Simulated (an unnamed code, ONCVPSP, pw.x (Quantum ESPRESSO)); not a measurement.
**From atom to crystal: ONCV potential for Al (Z = 13)**

```json
{
 "Element": "aluminium (Al)",
 "Generator": "ONCVPSP 4.0.1.1 (patched build)",
 "Type": "optimised norm-conserving Vanderbilt (ONCV)",
 "Functional": "LDA (Perdew-Wang 92)",
 "Relativity": "scalar-relativistic",
 "Frozen core": "[Ne]",
 "Valence charge": "3",
 "Reference configuration": "3s2 3p1",
 "Partial waves": "3s: rc 2.05 bohr, ncon 4, nbas 9, qcut 2.8 1/bohr, 3 projectors, debl 1.1 Ha; 3p: rc 2.95 bohr, ncon 4, nbas 8, qcut 2.4 1/bohr, 1 projector; d scattering state at 0.2 Ha: rc 2.40 bohr, ncon 3, nbas 8, qcut 4.1 1/bohr, 3 projectors, debl 3.7 Ha",
 "Local potential": "polynomial inside 1.90 bohr (lpopt 5, dvloc0 1 Ha)",
 "Core correction": "none"
}
```

Crystal test: sc Al in pw.x 7.5, no spin, 12³ k-points, Fermi–Dirac smearing 0.01 Ry, cutoffs 115/460 Ry. The reference is all-electron LAPW (unnamed code) with the same functional, mesh and smearing; V0 and B0 come from Birch–Murnaghan fits to the pressures at five volumes. Errors are pseudo minus all-electron; Δ is the rms difference of the E(V) curves that follow from these fits, minima aligned, over ±6 % about the mean V0. Mesh and smearing are coarse, so the numbers serve the comparison and aren't converged zero-temperature values; the lattice is a test structure that the element need not adopt.

All-electron: a0 = 2.683 Å (V0 = 19.31 Å³/atom), B0 = 60.7 GPa.

**Question.** How far does the potential miss the all-electron equation of state?

**Answer.** mean pressure error (GPa): -0.74; a0 (Å): 2.672; a0 error (%): -0.40; B0 error (%): -0.3; Δ (meV/atom): 3.1. The largest radius (2.95 bohr) exceeds half the bond length (2.53 bohr), so the spheres overlap, which is one possible source of error among others.

| V (Å³/atom) | P all-electron (GPa) | P pseudo (GPa) |
| --- | --- | --- |
| 18.267 | 3.82 | 2.90 |
| 18.747 | 1.93 | 1.11 |
| 19.228 | 0.27 | -0.46 |
| 19.709 | -1.18 | -1.83 |
| 20.189 | -2.45 | -3.04 |

**Question.** At the middle volume, how do free energy and pressure move when the wave cutoff is lowered (ecutrho kept at four times it)?

**Answer.**

```json
{"cutoff (Ry)": "52", "shift of F (meV/atom)": "+17.0", "shift of P (GPa)": "+0.05"}
{"cutoff (Ry)": "69", "shift of F (meV/atom)": "+10.4", "shift of P (GPa)": "-0.00"}
{"cutoff (Ry)": "92", "shift of F (meV/atom)": "+7.5", "shift of P (GPa)": "-0.09"}
```

The run at the middle volume (84 k-points, 6 iterations) took about 31 s on one core of a shared host (Neoverse-N1, 64 threads, 124 GiB, load 53).
